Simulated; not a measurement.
**ZnS: sound and stiffness along [100], [110] and [111]**

Theory: DFT HSE06, scalar-relativistic, plane waves, PAW. Settings: 420 eV plane-wave cutoff, Γ-centred 6×6×6 mesh, fixed occupations. No spin polarisation.

The cell is fixed (symmetry leaves no force on the atoms) and stands under 0.0 GPa:
```yaml
crystal:
  lattice:
    - [0.00000, 2.71290, 2.71290]
    - [2.71290, 0.00000, 2.71290]
    - [2.71290, 2.71290, 0.00000]
  atoms:
    - { symbol: Zn, position: [0.00000, 0.00000, 0.00000] }
    - { symbol: S, position: [0.25000, 0.25000, 0.25000] }
```

The cell is the ideal cubic zincblende prototype.

With ions relaxed, on the cubic axes: C11 = 103.3, C12 = 60.7, C44 = 48.0 GPa. The density is 4.052 g/cm³.

**Question.** Is the crystal stable against strain, and how anisotropic is it?

**Answer.** Born's conditions hold: C11 + 2C12 = 224.8, C11 − C12 = 42.6 and C44 = 48.0 GPa are all positive. B = (C11 + 2C12)/3 = 74.9 GPa. The two shear moduli are C44 and C′ = (C11 − C12)/2 = 21.3 GPa, so Zener's ratio is A = C44/C′ = 2.26: the tetragonal shear C′ is the soft one, as in many fcc and bcc metals and zincblende crystals. The Cauchy pressure C12 − C44 is 12.7 GPa; it would vanish for pair forces between atoms on inversion centres at zero pressure, and a positive value is usual with metallic or many-body binding, and where atoms off inversion centres relax under shear, which lowers C44.

**Question.** Give the sound speeds along the three symmetry directions.

**Answer.** The Christoffel equation gives ρv² for each branch:
| direction | branch | ρv² | GPa | v (m/s) |
| --- | --- | --- | --- | --- |
| [100] | L | C11 | 103.3 | 5049 |
| [100] | T (×2) | C44 | 48.0 | 3442 |
| [110] | L | (C11 + C12 + 2C44)/2 | 130.0 | 5665 |
| [110] | T, u ∥ [001] | C44 | 48.0 | 3442 |
| [110] | T, u ∥ [1-10] | (C11 − C12)/2 | 21.3 | 2291 |
| [111] | L | (C11 + 2C12 + 4C44)/3 | 138.9 | 5856 |
| [111] | T (×2) | (C11 − C12 + C44)/3 | 30.2 | 2729 |

In a piezoelectric crystal some branches stiffen further, which is left out.

**Question.** How does Young's modulus depend on direction?

**Answer.** Inverting gives S11 = 17.151, S12 = -6.351, S44 = 20.829 TPa⁻¹. Along a unit vector (l, m, n), 1/E = S11 − 2(S11 − S12 − S44/2)(l²m² + m²n² + n²l²), where the last bracket is 0, 1/4 and 1/3 for [100], [110] and [111]: E = 58, 94 and 119 GPa. With A > 1 the body diagonal is stiffest. For a film on (001), the biaxial modulus is C11 + C12 − 2C12²/C11 = 93 GPa and the normal strain is −2C12/C11 = -1.18 times the in-plane one.

Cost: 2 runs of about 45 core-minutes in all, on Arm Neoverse V1 (shared hosts).

Zincblende ZnS resists compression far more than tetragonal shear, with B at 74.9 GPa against 21.3 GPa for C′. The contrast follows from the tetrahedral network: a volume change must alter the bond lengths, whereas tetragonal shear can be taken up largely by bending the bond angles. The angular forces are comparatively weak in a polar II-VI compound, where ionic character reduces the directionality of the sp³ bonds.

The same geometry explains the directional stiffness. A pull along [111] acts directly on the bonds parallel to it, while one along [100] meets all bonds obliquely and is accommodated mainly by angle changes, so Young's modulus rises from 58 to 119 GPa. The slowest of the listed sound waves, the [110] shear wave polarised along [1-10], probes this soft angular response directly.

The positive elastic moduli establish stability against small homogeneous strains, but not against phonons at finite wavevector, nor do they settle the energetic competition with wurtzite.
